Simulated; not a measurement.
## CuO: settings compared

input.yaml:

```yaml
crystal:
  lattice:
    - [0.0, 2.25062572, 2.25062572]
    - [2.25062572, 0.0, 2.25062572]
    - [2.25062572, 2.25062572, 0.0]
  atoms:
    - { symbol: Cu, position: [0.0, 0.0, 0.0] }
    - { symbol: O, position: [0.25, 0.25, 0.25] }
kpoints:
  mp_grid: { grid: [7, 7, 7], shift: [0, 0, 0] }
magnetization:
  spin_polarized: true
scf:
  occupations: { method: fermi_dirac, width: 0.0862 }
hamiltonian:
  pseudopotentials: { kind: paw }
  xc: pbe
basis:
  ecutwfc: 420
output:
  forces: true
  stress: true
  eigenvalues: true
```

The command:

```bash
dft run input.yaml --threads 1 --pin off --max-ram 2560MiB --backend cpu --events-out ev --progress --plain --runs-dir out
```

Origin of the cell: a known structure type with other elements, at an estimated volume, so it need not be a known compound.

Output of this run (shortened):

```
Pseudopotentials: kind: paw
Pseudopotential: Cu, paw, valence charge 19, recommended cutoff 420 eV (normal), Cu.paw
Pseudopotential: O, paw, valence charge 6, recommended cutoff 420 eV (normal), O.paw
Functional definition: PBE
  exchange = pbe_x(kappa = kappa, mu = beta*pi^2/3)
  correlation = pbe_c(beta = beta)
Crystal: 2 atoms, lattice volume = 22.800 Å³
Basis set: ecut = 420 eV, 459 PW (Γ), exchange–correlation on 48×48×48 points (8 copies of the dense FFT grid, shifted against one another)
Bands: 17, of which v1, the nominal top of the filled ones, is band 13 counted from 1 (12 counted from 0)
Symmetry: 24 space group operations
Space group: F-43m (ITA 216), of the structure as read, at distance tolerance 2.8e-5 Å
k-points: 20 of 343 (time reversal used)
[… 5 lines left out …]
Initial density: superposition of atomic densities (chi_scale 0.1, normalization cell, long waves kept (reshape's long-wave potential 0.00 eV rms))
Functional: x = pbe(κ = 0.804, μ = 0.219515), c = pbe(β = 0.066725)
SCF iter   1: F=—  HF=-7190.465023 eV  Δρ=8.46e-2  dr2=9.43e-2  dr2_m=1.23e0  M=1.067 μB ∫|m|=1.067 μB
SCF iter   2: F=—  HF=-7190.806250 eV  Δρ=2.90e-2  dr2=1.12e-1  dr2_m=7.50e-2  M=0.721 μB ∫|m|=0.734 μB
SCF iter   3: F=—  HF=-7190.875128 eV  Δρ=2.47e-2  dr2=8.33e-2  dr2_m=3.36e-2  M=0.704 μB ∫|m|=0.720 μB
SCF iter   4: F=—  HF=-7190.979139 eV  Δρ=2.03e-2  dr2=7.39e-2  dr2_m=3.83e-2  M=0.610 μB ∫|m|=0.628 μB
SCF iter   5: F=—  HF=-7190.987585 eV  Δρ=9.78e-3  dr2=5.07e-3  dr2_m=1.04e-2  M=0.500 μB ∫|m|=0.519 μB
[… 4 lines left out …]
SCF iter  10: F=—  HF=-7190.996555 eV  Δρ=5.19e-4  dr2=1.25e-5  dr2_m=5.24e-5  M=-0.055 μB ∫|m|=0.056 μB
SCF iter  11: F=—  HF=-7190.996693 eV  Δρ=2.20e-4  dr2=4.90e-6  dr2_m=7.71e-6  M=-0.021 μB ∫|m|=0.022 μB
SCF iter  12: F=—  HF=-7190.996705 eV  Δρ=1.38e-5  dr2=1.48e-7  dr2_m=0.00e0  M=0.000 μB ∫|m|=0.000 μB
SCF iter  13: F=—  HF=-7190.996705 eV  Δρ=5.15e-5  dr2=1.89e-6  dr2_m=0.00e0  M=0.000 μB ∫|m|=0.000 μB
SCF iter  14: F=-7190.996704 eV  HF=-7190.996705 eV  Δρ=5.72e-6  dr2=1.57e-8  dr2_m=0.00e0  M=0.000 μB ∫|m|=0.000 μB
SCF 1 converged in 14 iterations: F = -7190.996704 eV  dr2 = 1.57e-8
SCF converged after 14 iterations
Magnetization: 0.0000 μB (12.5000 up, 12.5000 down)
Absolute magnetization: 0.0000 μB (∫|ρ↑−ρ↓|)
Spin contamination: 0.0000 ħ² per cell (⟨S²⟩ above its minimum at these occupations)
Per-site moments (μB) at R_I (Å): [(0.0, 0.804003), (0.0, 0.804003)]
Free energy (F): -7190.996704 eV
Harris-Foulkes:  -7190.996705 eV  (|F-HF|=2.50e-8)
Internal energy: -7190.939771 eV  (E = F + TS)
E sigma→0 (E₀):  -7190.968238 eV
Entropy (-TS):   -0.056934 eV (-28.467 meV/atom)
Fermi energy:    10.017798 eV
--- Per-component energies (eV) ---
  E_band       = -471.764858
  E_kinetic    = 469.810907
  E_local      = -5141.754752  (includes V_loc(G=0)·N_el)
  E_nonlocal   = 439.652374
  E_hartree    = 2225.942945
  E_xc         = -161.277516
  E_vxc        = -206.978130  (∫ρ·V_xc dr)
  E_paw        = -1819.435944  (= ΣΔE_a)
  E_vpaw       = -484.372344  (= ΣTr[D̂ρ^β])
  E_aug_tail   = 0.002954  (compensation charges beyond the density's cutoff)
  E_ewald      = -3203.880737
  E_smearing   = -0.056934  (= −TS)
  Σ components = -7190.996704   (vs F -7190.996704, Δ=0.00e0)
--- Forces (eV/Å), atoms counted from 1 ---
  atom   1  Cu    -0.000000    -0.000000     0.000000
  atom   2  O      0.000000    -0.000000     0.000000
  max |Σ_I F_I| component: 6.33e-17 eV/Å
--- Stress (GPa, compression-positive) ---
        2.249815      -0.000000      -0.000000
        0.000000       2.249815       0.000000
       -0.000000       0.000000       2.249815
  P = ⅓ Tr σ = 2.2498 GPa (22.498 kbar)
```

The same input was run again with these changes:

1. `scf.initial_density.chi_scale` default → 0.3; `scf.occupations.width` 0.0862 → default; `scf.occupations.method` fermi_dirac → tetrahedron; `accuracy` default → high
2. `basis.xc_grid` default → 2; `hamiltonian.dispersion` default → d3bjatm
3. `hamiltonian.hubbard` default → { sites: [{ species: Cu, l: d, u_eff: 5.0 }], double_counting: fll }; `hamiltonian.dispersion` default → d3bjatm
4. `magnetization` { spin_polarized: true } → { spin_polarized: true, spin_orbit: true }; `hamiltonian.pseudopotentials` { kind: paw } → { kind: nc }; `scf.max_iter` default → 80; typed moments: none

```
 run            end  SCF iterations  P (GPa)  max force component (eV/Å)  gap on mesh (eV)  moment (μB)  ΔE(σ→0) (meV/atom)
base      converged              14     2.25                       0.000                 –         0.00                   0
   1      converged              20     2.18                       0.000                 –         0.23               -0.59
   2      converged              14    -0.83                       0.000                 –         0.00                   –
   3      converged              12     2.50                       0.000              none         0.63                   –
   4  input refused               0        –                           –                 –            –                   –
```

Energies are compared only where functional, datasets, charge and starting cell are the same.

Caveats of the base run: no moments, though an odd count or open d shells may carry them; spin is on but no moment was typed; the k mesh is coarse if the cell is a metal.

Run 1: forces and stress under tetrahedra may miss the slope of the energy.
Run 3: one start, so the magnetic state may not be the lowest.

The base run ran for 1.3 s on 1 thread of Intel(R) Xeon(R) 6975P-C (Granite Rapids), with other jobs on the host, peak memory 0.33 GiB, from the program's own first density.
